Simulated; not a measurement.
## 4 guesses for Zn₃SnN₂ and where they end

Level of theory: DFT PBE, scalar-relativistic, plane waves, PAW. Settings: cutoff 420 eV, Γ-centred meshes spaced at most about 0.3 Å⁻¹, and about 0.25 Å⁻¹ or finer for metals (2π included), Gaussian smearing. No spin polarisation in the final relaxations.

Each guess was relaxed in cell and atoms at zero pressure, within the symmetry of its start. All energies are static (0 K, no zero-point motion). Coordination counts N atoms around Sn and Zn (those within 1.25 times the shortest such distance or 1.15 times the sum of covalent radii; a plus sign parts nearer from farther groups; the shortest distance is added where it is long for a bond; a slash parts the counts of unlike sites).

```tsv
guess	made from	start group	V start (Å³/atom)	end group	V end (Å³/atom)	coordination at the end	gap on mesh (eV)	E over the lowest end (meV/atom)
1	Li2ZnCu3 type	R-3m	16.9	R-3m	29.1	Zn 2+4 from 3.6 Å, Sn 14+2 from 4.5 Å	0	0
2	random cell	P6/mmm	17.6	P6/mmm	23.2	Zn 2/6 from 3.3 Å, Sn 2	0	590
3	random cell	Immm	16.1	?	?	?	?	?
4	PrGa2Co3 type	P6/mmm	14.6	P6/mmm	13.8	Zn 4, Sn 6 from 3.3 Å	0	125
```

Guess 3 as it starts:

```cif
data_structure
_symmetry_space_group_name_H-M 'P 1'
_symmetry_Int_Tables_number 1
_cell_length_a 5.0797
_cell_length_b 5.0797
_cell_length_c 5.0797
_cell_angle_alpha 118.226
_cell_angle_beta 115.476
_cell_angle_gamma 95.562
_cell_volume 96.54
loop_
_atom_site_label
_atom_site_type_symbol
_atom_site_fract_x
_atom_site_fract_y
_atom_site_fract_z
_atom_site_occupancy
Zn1 Zn 0.50000 0.50000 0.00000 1
Zn2 Zn 0.23011 0.23011 0.00000 1
Zn3 Zn 0.76989 0.76989 0.00000 1
Sn1 Sn 0.50000 0.00000 0.50000 1
N1 N 0.00000 0.50000 0.50000 1
N2 N 0.00000 0.00000 0.00000 1
```

**Question.** Predict the end of this guess and its energy over the lowest end.

**Answer.** It ends in space group Immm (No. 71), with a = 4.595 Å, b = 5.107 Å, c = 8.616 Å, 16.8 Å³/atom and no gap. It lies 0.74 eV/atom over the lowest end, above guess 2 and so the highest of the set. Counting N atoms around Sn and Zn, this end has Zn 1/2 from 2.3 Å, Sn 2 and the lowest (guess 1) has Zn 2+4 from 3.6 Å, Sn 14+2 from 4.5 Å. The lowest (guess 1) holds N–N pairs as short as in free N₂ molecules (shortest 1.11 Å); in this end the shortest N–N distance is 2.55 Å.

Space group Immm (No. 71). a = 4.595 Å, b = 5.107 Å, c = 8.616 Å, α = 90.00°, β = 90.00°, γ = 90.00°
```
atom  site  symmetry       x       y       z
  Zn    2c       mmm  0.5000  0.5000  0.0000
  Zn    4i       mm2  0.5000  0.5000  0.7246
  Sn    2b       mmm  0.5000  0.0000  0.0000
   N    2d       mmm  0.0000  0.5000  0.0000
   N    2a       mmm  0.0000  0.0000  0.0000
```

The zero of energy is the elements' standard structures at the same level (N₂ as a molecule); no fitted shifts are applied. The references include grey tin.

**Question.** Is the lowest end bound against the elements?

**Answer.** No: its formation energy is +0.42 eV/atom. The separate elements lie lower, so it is unstable against them.

Cells relaxed within their symmetry can be saddle points. A lower structure may well exist outside this small set. Some candidate types were left out of the draw beforehand, so a known form may be missing.

Cost: 4 of the runs behind this (PBE cell relaxation; inputs of 6 atoms) took 38 s to 6.3 min of wall time each, on one thread of Intel Xeon Platinum 8375C (Ice Lake). Launch command: `dft run input.yaml --threads 1 --pin off --max-ram 2560MiB --backend cpu --events-out ev --progress --plain --runs-dir out`. The hosts were shared, and the program was a development build.
